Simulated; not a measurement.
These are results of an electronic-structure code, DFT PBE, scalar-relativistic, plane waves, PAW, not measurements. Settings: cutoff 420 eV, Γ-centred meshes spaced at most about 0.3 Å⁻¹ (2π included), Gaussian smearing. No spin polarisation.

These are static total energies at zero pressure.

Compare these two cells of Zn2CdS3, each relaxed at this level.

A.

```
Zn Cd S
1.0
    -1.97218    1.97218    8.47790
     1.97218   -1.97218    8.47790
     1.97218    1.97218   -8.47790
Zn Cd S
2 1 3
Direct
  0.42202 0.92202 0.50000
  0.07798 0.57798 0.50000
  0.75000 0.25000 0.50000
  0.65538 0.65538 0.00000
  0.34462 0.34462 0.00000
  0.00000 0.00000 0.00000
```

B.

```
Zn Cd S
1.0
     3.95076    0.00000    0.00000
    -1.97538    3.42146    0.00000
     0.00000    0.00000    9.77492
Zn Cd S
2 1 3
Direct
  0.33333 0.66667 0.99155
  0.66667 0.33333 0.67541
  0.00000 0.00000 0.32886
  0.33333 0.66667 0.75075
  0.66667 0.33333 0.43548
  0.00000 0.00000 0.06795
```

Problem. Which form is favoured at zero pressure, and by what margin per atom?

Solution. A is lower, by 13 meV/atom. A has Zn and Cd ordered on zinc blende sites, space group I-4m2 (No. 119), 22.0 Å³/atom and a gap of 1.54 eV on its mesh; B has Zn and Cd ordered on zinc blende sites, space group P3m1 (No. 156), 22.0 Å³/atom and a gap of 1.41 eV. Counting S atoms around Cd and Zn (those within 1.25 times the shortest such distance or 1.15 times the sum of covalent radii, 1.27 where that leaves under three), A and B both have Zn 4, Cd 4. Both come from invented guesses.

Kohn–Sham gaps at this level usually fall short of measured ones. Cells relaxed within their symmetry can be saddle points.
